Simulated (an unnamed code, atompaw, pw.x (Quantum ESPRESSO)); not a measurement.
# lithium: does the PAW (atompaw) potential hold in the solid?

* Element: Li (Z = 3)
* Generator: atompaw 4.2.0.5
* Type: PAW
* Functional: PBE
* Relativity: scalar-relativistic
* Frozen core: none
* Valence charge: 3
* Reference configuration: 1s2 2s0.5 2p0.5
* Partial waves: 1s (bound); 2s (bound); 2p (bound); 2p channel at 2.65 Ry; 3d channel at -0.15 Ry; 3d channel at 1.2 Ry
* Local potential: vpsmatchnc scheme with l = 3 at 0 Ry, radius 2.65 bohr
* Core correction: none
* Augmentation charge: besselshape compensation charge, radius 2.40 bohr; PAW radius 3.00 bohr; waves and projectors: bloechl

Crystal test: fcc Li in pw.x 7.5, no spin, 13³ k-points, Fermi–Dirac smearing 0.01 Ry, cutoffs 40/400 Ry. The reference is all-electron LAPW (unnamed code) with the same functional, mesh and smearing; V0 and B0 come from Birch–Murnaghan fits to the pressures at five volumes. Errors are pseudo minus all-electron; Δ is the rms difference of the E(V) curves that follow from these fits, minima aligned, over ±6 % about the mean V0. Mesh and smearing are coarse, so the numbers serve the comparison and aren't converged zero-temperature values; the lattice is a test structure that the element need not adopt.

All-electron: a0 = 4.329 Å (V0 = 20.28 Å³/atom), B0 = 13.7 GPa.

How far does the potential miss the all-electron equation of state?

mean pressure error (GPa): +0.13; a0 (Å): 4.343; a0 error (%): +0.33; B0 error (%): -3.2; Δ (meV/atom): 0.6.

```json
{"V (Å³/atom)": "19.331", "P all-electron (GPa)": "0.71", "P pseudo (GPa)": "0.85"}
{"V (Å³/atom)": "19.839", "P all-electron (GPa)": "0.31", "P pseudo (GPa)": "0.45"}
{"V (Å³/atom)": "20.348", "P all-electron (GPa)": "-0.05", "P pseudo (GPa)": "0.09"}
{"V (Å³/atom)": "20.857", "P all-electron (GPa)": "-0.37", "P pseudo (GPa)": "-0.23"}
{"V (Å³/atom)": "21.365", "P all-electron (GPa)": "-0.66", "P pseudo (GPa)": "-0.52"}
```

At the middle volume, how do free energy and pressure move when the wave cutoff is lowered (ecutrho held at 400 Ry)?

```json
{"cutoff (Ry)": "18", "shift of F (meV/atom)": "+37.1", "shift of P (GPa)": "-1.16"}
{"cutoff (Ry)": "24", "shift of F (meV/atom)": "+3.6", "shift of P (GPa)": "-0.15"}
{"cutoff (Ry)": "32", "shift of F (meV/atom)": "+0.3", "shift of P (GPa)": "-0.01"}
```

The run at the middle volume (84 k-points, 7 iterations) took about 9.3 s on one core of a shared host (AMD EPYC 7R43 64-Core Processor, 256 threads, 1004 GiB, load 52).
